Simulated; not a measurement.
Method: PBE, scalar-relativistic; no spin polarisation; PAW, 420 eV, Γ-centred 10×10×8 mesh, 0.05 eV Gaussian smearing; PAW files: the program's generated set soft_2.

A compound XSb has these computed properties.

```json
{
  "Space group": "P-6m2 (No. 187)",
  "Conventional cell": "a = 4.206 Å, b = 4.206 Å, c = 3.823 Å, α = 90.00°, β = 90.00°, γ = 120.00°",
  "Volume": "29.28 Å³/atom",
  "Band gap": "zero (metallic)",
  "Density of states at the Fermi level": "about 0.07 states/(eV·atom) (so small a value isn't resolved on this mesh)",
  "Bader charges": "X 1.54; Sb -1.54 e",
  "f electrons (orthogonalised atomic orbitals)": "X 14.00",
  "Formation energy from the elements (0 K, uncorrected)": "-0.75 eV/atom",
  "Bulk modulus (Birch–Murnaghan)": "57 GPa",
  "Pressure derivative B0′": "4.0"
}
```

Sites: X on 1a, Sb on 1f.

Problem. Which element is X?
A. Ta
B. Lu
C. Hf
D. Tm

Solution. B. X is Lu, so the compound is LuSb.

This is a trial structure: such lanthanide and actinide compounds mostly take the rock-salt structure.

Scalar-relativistic only: spin–orbit splittings of the heavy atoms' levels are missing.

Wall time of the runs with 2 atoms in the input, where recorded: PBE fixed-volume relaxation (7 runs), 11 to 26 s each; PBE single point, 30 s. They ran on 2 threads of Arm Neoverse V2. This isn't a like-for-like benchmark. The hosts were shared, so the times are rough. The program was a development build.
